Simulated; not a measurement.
The calculation used DFT PBE, scalar-relativistic, plane waves, PAW. Settings: cutoff 420 eV, Γ-centred meshes spaced at most about 0.3 Å⁻¹, and about 0.25 Å⁻¹ or finer for metals (2π included), Gaussian smearing. No spin polarisation.

The zero of energy is the elements' standard structures at the same level (F₂, H₂ as molecules); no fitted shifts are applied.

These are static total energies at zero pressure. Only the structures computed here compete, so a lower one can exist. These runs have no spin–orbit coupling, which can matter for Hf. Kohn–Sham gaps at this level usually fall short of measured ones. With hydrogen, zero-point motion can shift formation energies by some tens of meV/atom.

A search for HfH₃F gave 7 distinct relaxed structures. Coordination counts F or H atoms around Hf (for each partner element, those within 1.25 times its shortest distance or 1.15 times the sum of covalent radii, where it is the nearest in units of that sum or under 1.3; a plus sign parts groups by distance over the sum of covalent radii). Cells relaxed within their symmetry can be saddle points.

**Question.** Which structure of HfH₃F came out lowest?

**Answer.** The one with space group Cm (No. 8), reached from: a relaxed cell, shaken at random and relaxed again. It has a = 9.683 Å, b = 3.141 Å, c = 6.986 Å, β = 113.3°, 9.8 Å³/atom, a gap of 3.22 eV on the mesh. Around Hf on its first site lie 7 H at 1.95–2.09 Å, 2 F at 2.14 Å, 1 H at 3.09 Å and 2 Hf at 3.14 Å; around Hf on its second site lie 7 H at 1.99–2.06 Å, 2 F at 2.11 Å and 2 Hf at 3.14 Å; H on its first site has 2 Hf at 1.95–1.99 Å and 6 H at 2.21–2.32 Å; F on its first site is surrounded by 2 Hf at 2.11 Å, 7 H at 2.41–2.58 Å and 1 F at 2.56 Å; 6 more sites not described. Its energy over the elements is −1.062 eV/atom. A negative formation energy is needed for stability but isn't enough: competing phases decide. An observed structure of this formula, if there is one, may be missing.

Space group Cm (No. 8). a = 9.683 Å, b = 3.141 Å, c = 6.986 Å, α = 90.00°, β = 113.29°, γ = 90.00°
```tsv
atom	site	symmetry	x	y	z
Hf	2a	m	0.6025	0.5000	0.0540
Hf	2a	m	0.9016	0.0000	0.4455
H	2a	m	0.9919	0.0000	0.2346
H	2a	m	0.9648	0.0000	0.7533
H	2a	m	0.6770	0.0000	0.2687
H	2a	m	0.8069	0.5000	0.5232
H	2a	m	0.8256	0.5000	0.2384
H	2a	m	0.9732	0.5000	0.0035
F	2a	m	0.0600	0.5000	0.5387
F	2a	m	0.1973	0.5000	0.9364
```

**Question.** How much higher is the P4/mmm structure with 8.6 Å³/atom and coordination Hf 4+8 (reached from: LaCuO3 type (P4/mmm))?

**Answer.** 1.46 eV/atom. It has no gap on its mesh.

**Question.** How much higher is the Imm2 structure with 8.2 Å³/atom and coordination Hf 9 (reached from: KGeCl3 type (Cm), changed on relaxing)?

**Answer.** 251 meV/atom. Its gap on the mesh is 2.16 eV.

Some structure types and database cells were kept out of the candidates from the start, so a known form may be missing.
